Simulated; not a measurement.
input.yaml

```yaml
crystal:
  lattice:
    - [0.0, 1.8973736143, 1.8973736143]
    - [1.8973736143, 0.0, 1.8973736143]
    - [1.8973736143, 1.8973736143, 0.0]
  atoms:
    - { symbol: Rh, position: [0.0, 0.0, 0.0] }
hamiltonian:
  xc: blyp
  pseudopotentials:
    kind: paw
    paw:
      Rh: "pseudopotentials/Rh.paw"
basis:
  ecutwfc: 420
  fft_grid_basis: typed
kpoints:
  mp_grid: { grid: [23, 23, 23], shift: [0, 0, 0] }
magnetization:
  spin_polarized: false
scf:
  occupations: { method: fermi_dirac, width: 0.1 }
output:
  stress: true
```

Output

```
Engine: dft, x86_64-unknown-linux-gnu
Pseudopotentials: kind: paw
Pseudopotential: Rh, paw, valence charge 17, recommended cutoff 420 eV (normal) 
Functional definition: BLYP
  parameter beta = 0.0042
  parameter a = 0.04918
  parameter b = 0.132
  parameter c = 0.2533
  parameter d = 0.349
  exchange = b88_x(beta = beta)
  correlation = lyp_c(a = a, b = b, c = c, d = d)
Crystal: 1 atoms, lattice volume = 13.661 Å³
Basis set: ecut = 420 eV, 283 PW (Γ), exchange–correlation on 36×36×36 points (8 copies of the dense FFT grid, shifted against one another)
Bands: 13, of which v1, the nominal top of the filled ones, is band 9 counted from 1 (8 counted from 0)
Symmetry: 48 space group operations
Space group: Fm-3m (ITA 225), of the structure as read, at distance tolerance 2.4e-5 Å
k-points: 364 of 12167
Non-local potential: Rh, projectors of the file, l = 0: 3, l = 1: 2, l = 2: 2, l = 3: 1
PAW form: soft (Blöchl's): semilocal exchange-correlation on the pseudo side does not see the compensation charge
PAW frozen core: Rh, regenerated for the run's functional, and the local potential with it (the file was generated under x = pbe(κ = 0.804, μ = 0.2195149727645171), c = pbe(β = 0.06672455060314922))
PAW one-centre angular grid: Rh, 590 points (default); XC on 64 Gauss nodes
Initial density: superposition of atomic densities (neutral atoms: chi_scale 0, normalization atom), corrected by the library's trained network
Initial wavefunctions: pseudopotential atomic-orbital guess
Functional: x = b88, c = lyp
SCF iter   1: F=—  HF=-6417.070331 eV  |F-HF|=—  |Δ(HF+E_count)|=         —  Δρ=1.77e-2  dr2=4.18e-2  ethr=1.77e-3  ⟨swp⟩=4.9  Hψ=26218  notcnv=0
SCF iter   2: F=—  HF=-6417.061199 eV  |F-HF|=—  |Δ(HF+E_count)|=   9.13e-3  Δρ=7.20e-3  dr2=4.04e-3  ethr=2.46e-4  ⟨swp⟩=2.7  Hψ=11358  notcnv=0
SCF iter   3: F=—  HF=-6417.060096 eV  |F-HF|=—  |Δ(HF+E_count)|=   1.10e-3  Δρ=2.31e-3  dr2=2.81e-4  ethr=2.38e-5  ⟨swp⟩=2.4  Hψ=7094  notcnv=0
SCF iter   4: F=—  HF=-6417.060223 eV  |F-HF|=—  |Δ(HF+E_count)|=   1.27e-4  Δρ=2.28e-4  dr2=2.14e-6  ethr=1.65e-6  ⟨swp⟩=1.9  Hψ=6813  notcnv=0
SCF iter   5: F=—  HF=-6417.060221 eV  |F-HF|=—  |Δ(HF+E_count)|=   1.89e-6  Δρ=8.64e-6  dr2=3.40e-9  ethr=1.26e-8  ⟨swp⟩=2.0  Hψ=6595  notcnv=0
SCF iter   6: F=-6417.060221 eV  HF=-6417.060221 eV  |F-HF|=1.25e-10  |Δ(HF+E_count)|=   2.29e-9  Δρ=1.42e-6  dr2=4.25e-11  ethr=2.00e-11  ⟨swp⟩=1.9  Hψ=14670  notcnv=0
SCF 1 converged in 6 iterations: F = -6417.060221 eV  dr2 = 4.25e-11
SCF converged after 6 iterations
Free energy (F): -6417.060221 eV
Harris-Foulkes:  -6417.060221 eV  (|F-HF|=1.25e-10)
Internal energy: -6417.016144 eV  (E = F + TS)
E sigma→0 (E₀):  -6417.038182 eV
Entropy (-TS):   -0.044078 eV (-44.078 meV/atom)
Fermi energy:    23.071830 eV
--- Per-component energies (eV) ---
  E_band       = -73.106468
  E_kinetic    = 575.254560
  E_local      = -1560.262468  (includes V_loc(G=0)·N_el)
  E_nonlocal   = 355.058389
  E_hartree    = 550.885326
  E_xc         = -219.197631
  E_vxc        = -274.519941  (∫ρ·V_xc dr)
  E_paw        = -3604.855932  (= ΣΔE_a)
  E_vpaw       = -270.408510  (= ΣTr[D̂ρ^β])
  E_aug_tail   = 0.000785  (compensation charges beyond the density's cutoff)
  E_ewald      = -2513.987245
  E_core_change = 0.088071  (= ΣΔE_core)
  E_smearing   = -0.044078  (= −TS)
  E_closure    = 0.000000  (closes the sum)
  Σ components = -6417.060221   (vs F -6417.060221, Δ=0.00e0)
--- Stress (GPa, compression-positive) ---
       22.032727      -0.000000       0.000000
        0.000000      22.032727       0.000000
       -0.000000      -0.000000      22.032727
  P = ⅓ Tr σ = 22.0327 GPa (220.327 kbar)
```

A run of the BLYP equation of state behind this took 0.71 s on 4 threads (processor not recorded). The program was a development build.
